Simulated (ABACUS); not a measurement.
# CoP (P4/mmm) in ABACUS: reference runs

Reference runs on CoP: the cell as given.

Program: ABACUS 3.10.1. These are calculated values, not measurements. Logs are shortened: lines on timing, memory, paths and dates and some standing lists are left out, and cuts for length are marked.

### 1 The structure

Symmetry: P4/mmm, No. 123, tetragonal system. The conventional cell has a = 2.739 Å, b = 2.739 Å, c = 2.960 Å, α = 90.00°, β = 90.00°, γ = 90.00°. Co (site symmetry 4/mmm) has 8 P at 2.44 Å and 4 Co at 2.74 Å as nearest neighbours. P (site symmetry 4/mmm) has 8 Co at 2.44 Å and 4 P at 2.74 Å as nearest neighbours.

The cell was built by a generator and needn't be a form met in nature.

### 2 Single point, PBE, collinear spin, ferromagnetic start

INPUT reads:

```
INPUT_PARAMETERS
suffix              CoP
calculation         scf
basis_type          pw
pseudo_dir          ./
symmetry            1
dft_functional      pbe
ecutwfc             97
pseudo_rcut         7
nspin               2
nbands              16
ks_solver           dav
smearing_method     fd
smearing_sigma      0.00367493
scf_thr             1e-08
scf_nmax            100
mixing_type         broyden
mixing_beta         0.4
cal_force           1
cal_stress          1
out_chg             1
out_pot             2
out_elf             1
```

STRU reads:

```
ATOMIC_SPECIES
Co 58.9332 Co.upf
P 30.9738 P.upf

LATTICE_CONSTANT
1.8897261246

LATTICE_VECTORS
2.7391100000 0.0000000000 0.0000000000
0.0000000000 2.7391100000 0.0000000000
0.0000000000 0.0000000000 2.9604200000

ATOMIC_POSITIONS
Direct

Co
0.0
1
0.0000000000 0.0000000000 0.0000000000 1 1 1 mag 2

P
0.0
1
0.5000000000 0.5000000000 0.5000000000 1 1 1 mag 0
```

KPT reads:

```
K_POINTS
0
Gamma
10 10 9 0 0 0
```

Potentials or basis: PseudoDojo NC SR 0.4.1 PBE standard, plane waves.

Started as:

```console
OMP_NUM_THREADS=1 mpirun -np 4 abacus > log
```

running log:

```text
ABACUS v3.10.1

               Atomic-orbital Based Ab-initio Computation at UStc

 ------------------------------------------------------------------------------------

 READING GENERAL INFORMATION
                           global_out_dir = OUT.CoP/
                           global_in_card = INPUT
                               pseudo_dir = ./
                              orbital_dir =
                                    DSIZE = 4
                                    GSIZE = 1

 READING UNITCELL INFORMATION
                                    ntype = 2
                  lattice constant (Bohr) = 1.88973
              lattice constant (Angstrom) = 1

 READING ATOM TYPE 1
                               atom label = Co
                      L=0, number of zeta = 1
                      L=1, number of zeta = 1
                      L=2, number of zeta = 1
             number of atom for this type = 1
               magnetization of element 1 = 2

 READING ATOM TYPE 2
                               atom label = P
                      L=0, number of zeta = 1
                      L=1, number of zeta = 1
                      L=2, number of zeta = 1
             number of atom for this type = 1
               magnetization of element 2 = 0

                        TOTAL ATOM NUMBER = 2
DIRECT COORDINATES
    atom                   x                   y                   z     mag                  vx                  vy                  vz
taud_Co1            0.0000000000        0.0000000000        0.0000000000  2.0000        0.0000000000        0.0000000000        0.0000000000
taud_P1            0.5000000000        0.5000000000        0.5000000000  0.0000        0.0000000000        0.0000000000        0.0000000000

                          Volume (Bohr^3) = 149.889
                             Volume (A^3) = 22.2112

 Lattice vectors: (Cartesian coordinate: in unit of a_0)
             +2.73911                  +0                  +0
                   +0            +2.73911                  +0
                   +0                  +0            +2.96042
 Reciprocal vectors: (Cartesian coordinate: in unit of 2 pi/a_0)
            +0.365082                  -0                  +0
                   -0           +0.365082                  -0
                   +0                  -0            +0.33779
 The esolver type has been set to : ksdft_pw

                PAO radial cut off (Bohr) = 7

 Read in pseudopotential file is Co.upf
                     pseudopotential type = NC
          exchange-correlation functional = PBE
                 nonlocal core correction = 1
                        valence electrons = 17
                                     lmax = 2
                           number of zeta = 4
                     number of projectors = 6
                           L of projector = 0
[... 5 lines left out ...]
                PAO radial cut off (Bohr) = 7

 Read in pseudopotential file is P.upf
                     pseudopotential type = NC
          exchange-correlation functional = PBE
                 nonlocal core correction = 1
                        valence electrons = 5
                                     lmax = 2
                           number of zeta = 2
                     number of projectors = 6
                           L of projector = 0
                           L of projector = 0
                           L of projector = 1
                           L of projector = 1
                           L of projector = 2
                           L of projector = 2
     initial pseudo atomic orbital number = 14
 The readin total magnetization is 2

 SETUP THE ELECTRONS NUMBER
            electron number of element Co = 17
      total electron number of element Co = 17
             electron number of element P = 5
       total electron number of element P = 5
            AUTOSET number of electrons:  = 22
                           occupied bands = 11
                                   NBANDS = 16
                                   NLOCAL = 18

%%%%%%%%%%%%%%%%%%%%%%%%%%%%%%%%%%%%%%%%%%%%%%%%%%%%%%%%%%%%%%%%%%%%%%%%%%%%%%%%%%%%%%%%%%%%%%%%%%%%%%%%%%
 Warning: the number of valence electrons in pseudopotential > 9 for Co: [Ar] 3d7 4s2
 Pseudopotentials with additional electrons can yield (more) accurate outcomes, but may be less efficient.
 If you're confident that your chosen pseudopotential is appropriate, you can safely ignore this warning.
%%%%%%%%%%%%%%%%%%%%%%%%%%%%%%%%%%%%%%%%%%%%%%%%%%%%%%%%%%%%%%%%%%%%%%%%%%%%%%%%%%%%%%%%%%%%%%%%%%%%%%%%%%

 SETUP THE PLANE WAVE BASIS
 energy cutoff for charge/potential (unit:Ry) = 388
[... 70 lines left out ...]
                       right hand lattice = 1
(for k-lattice: )
                             BRAVAIS TYPE = 5
                     BRAVAIS LATTICE NAME = 05. Tetrogonal P (simple)
                                    ibrav = 5
                       right hand lattice = 1
                        ROTATION MATRICES = 16
                               nkstot_ibz = 105
K-POINTS REDUCTION ACCORDING TO SYMMETRY
     IBZ    DIRECT_X    DIRECT_Y    DIRECT_Z  WEIGHT  ibz2bz
       1  0.00000000  0.00000000  0.00000000  0.0011       0
       2  0.10000000  0.00000000  0.00000000  0.0044       1
       3  0.20000000  0.00000000  0.00000000  0.0044       2
       4  0.30000000  0.00000000  0.00000000  0.0044       3
       5  0.40000000  0.00000000  0.00000000  0.0044       4
       6  0.50000000  0.00000000  0.00000000  0.0022       5
[... 22 lines left out ...]
      29  0.20000000  0.10000000  0.11111111  0.0178     112
      30  0.30000000  0.10000000  0.11111111  0.0178     113
[... 75 further k points ...]

                               nkstot now = 105
[... K-POINTS DIRECT COORDINATES: 105 rows ...]

           k-point number in this process = 105
       minimum distributed K point number = 105
[... stars of the k points ...]
                             nks(nspin=2) = 210
                          nkstot(nspin=2) = 210

[... K-POINTS CARTESIAN COORDINATES: 210 rows ...]

[... K-POINTS DIRECT COORDINATES: 210 rows ...]

 SETUP PLANE WAVES FOR WAVE FUNCTIONS
     energy cutoff for wavefunc (unit:Ry) = 97
              fft grid for wave functions = [ 36, 36, 36 ]
                    number of plane waves = 3195
                         number of sticks = 241

 PARALLEL PW FOR WAVE FUNCTIONS
     PROC   COLUMNS(POT)             PW
        1             60            798
        2             60            798
        3             60            798
        4             61            801
 --------------- sum -------------------
        4            241           3195

 SETUP NONLOCAL PSEUDOPOTENTIALS IN PLANE WAVE BASIS
 Co non-local projectors:
 projector 1 L=0
 projector 2 L=0
 projector 3 L=1
 projector 4 L=1
 projector 5 L=2
 projector 6 L=2
 P non-local projectors:
 projector 1 L=0
 projector 2 L=0
 projector 3 L=1
 projector 4 L=1
 projector 5 L=2
 projector 6 L=2
      TOTAL NUMBER OF NONLOCAL PROJECTORS = 36

 Init Non-Local PseudoPotential table :
 Init Non-Local-Pseudopotential done.

                                     npwx = 627

 Make real space PAO into reciprocal space.
       max mesh points in Pseudopotential = 701
     dq(describe PAO in reciprocal space) = 0.01
                                    max q = 1186

 number of pseudo atomic orbitals for Co is 4
WARNING: norm of atomic wavefunction # 3 of atomic type Co is 0.999987, renormalized
WARNING: norm of atomic wavefunction # 4 of atomic type Co is 0.997153, renormalized

 number of pseudo atomic orbitals for P is 2
WARNING: norm of atomic wavefunction # 1 of atomic type P is 0.999978, renormalized
WARNING: norm of atomic wavefunction # 2 of atomic type P is 0.998948, renormalized

 -------------------------------------------
 SELF-CONSISTENT
 -------------------------------------------
                                 init_chg = atomic

 PW ALGORITHM --------------- ION=   1  ELEC=   1--------------------------------
 Notice: Threshold on eigenvalues was too large.
 hsover_error=0.22 > DRHO=0.215557
 Origin diag ethr = 0.01
 New diag ethr = 0.000979803
          total magnetism (Bohr mag/cell) = 0.900509
       absolute magnetism (Bohr mag/cell) = 0.977254
                        nelec for spin up = 11.4503
                      nelec for spin down = 10.5497

 Density error is 0.213625957852
                          Error Threshold = 0.00097980338995
----------------------------------------------------------
     Energy           Rydberg                 eV
----------------------------------------------------------
 E_KohnSham     -319.8630882888      -4351.9605806041
 E_Harris       -313.2089745763      -4261.4267189746
 E_Fermi        1.2552405572         17.0784239393
----------------------------------------------------------
[... 151 lines left out ...]
 Density error is 4.10102034004e-09
                          Error Threshold = 6.55116168733e-11
----------------------------------------------------------
     Energy           Rydberg                 eV
----------------------------------------------------------
 E_KohnSham     -319.9334590923      -4352.9180245054
 E_KS(sigma->0) -319.9327835677      -4352.9088335216
 E_Harris       -319.9336835212      -4352.9210780170
 E_band         -16.0766751374       -218.7343867639
 E_one_elec     -163.3851503492      -2222.9690133361
 E_Hartree      97.0477794812        1320.4027791919
 E_xc           -60.3791815327       -821.5009094205
 E_Ewald        -193.2155556424      -2628.8324989731
 E_entropy(-TS) -0.0013510492        -0.0183819676
 E_descf        0.0000000000         0.0000000000
 E_exx          0.0000000000         0.0000000000
 E_Fermi        1.2829016425         17.4547723114
----------------------------------------------------------

 charge density convergence is achieved
 final etot is -4352.9180245 eV
 EFERMI = 17.454772311 eV
The vacuum level is 0.11734606876 eV

 STATE ENERGY(eV) AND OCCUPATIONS    NSPIN == 2
SPIN UP :
 1/105 kpoint (Cartesian) = 0.0000 0.0000 0.0000 (604 pws)
       1       -77.9215     0.00111111
       2       -41.2522     0.00111111
       3       -41.2522     0.00111111
       4       -41.1314     0.00111111
       5        1.66368     0.00111111
       6        13.6217     0.00111111
[... 8 lines left out ...]
      15        24.5819    1.38233e-65
      16        26.1960    1.31885e-79
[... 76 lines left out ...]
       3       -41.2467     0.00222222
       4       -41.1253     0.00222222
       5        5.03670     0.00222222
       6        8.09105     0.00222222
[... 8 lines left out ...]
      15        24.9150    3.53399e-68
      16        26.8347    7.48476e-85

[... levels at 204 further k points ...]

------------------------------------------------------------------------------------------
 TOTAL-FORCE (eV/Angstrom)
------------------------------------------------------------------------------------------
                       Co1         0.0000000000         0.0000000000         0.0000000000
                        P1         0.0000000000         0.0000000000         0.0000000000
------------------------------------------------------------------------------------------

----------------------------------------------------------------
 TOTAL-STRESS (KBAR)
----------------------------------------------------------------
         2.8859488403         0.0000000000         0.0000000000
         0.0000000000         2.8859488403         0.0000000000
         0.0000000000         0.0000000000         2.8180831829
----------------------------------------------------------------
 TOTAL-PRESSURE: 2.863327 KBAR

 --------------------------------------------
 !FINAL_ETOT_IS -4352.9180245054394618 eV
 --------------------------------------------
```

Wall time 46 s (4 MPI ranks of Intel Xeon Platinum 8488C (Sapphire Rapids), shared host); peak memory 0.36 GiB.

Results:

| Quantity | Value |
| --- | --- |
| Free energy | -4352.9180 eV |
| Pressure | 0.3 GPa |
| Band gap on the k mesh | none (metal or under the smearing width) |
| Net moment | 0.45 μB per cell |
| Absolute moment | 0.51 μB per cell |

Caveat: a cell with one magnetic atom can't hold antiferromagnetic order, which such compounds often take.
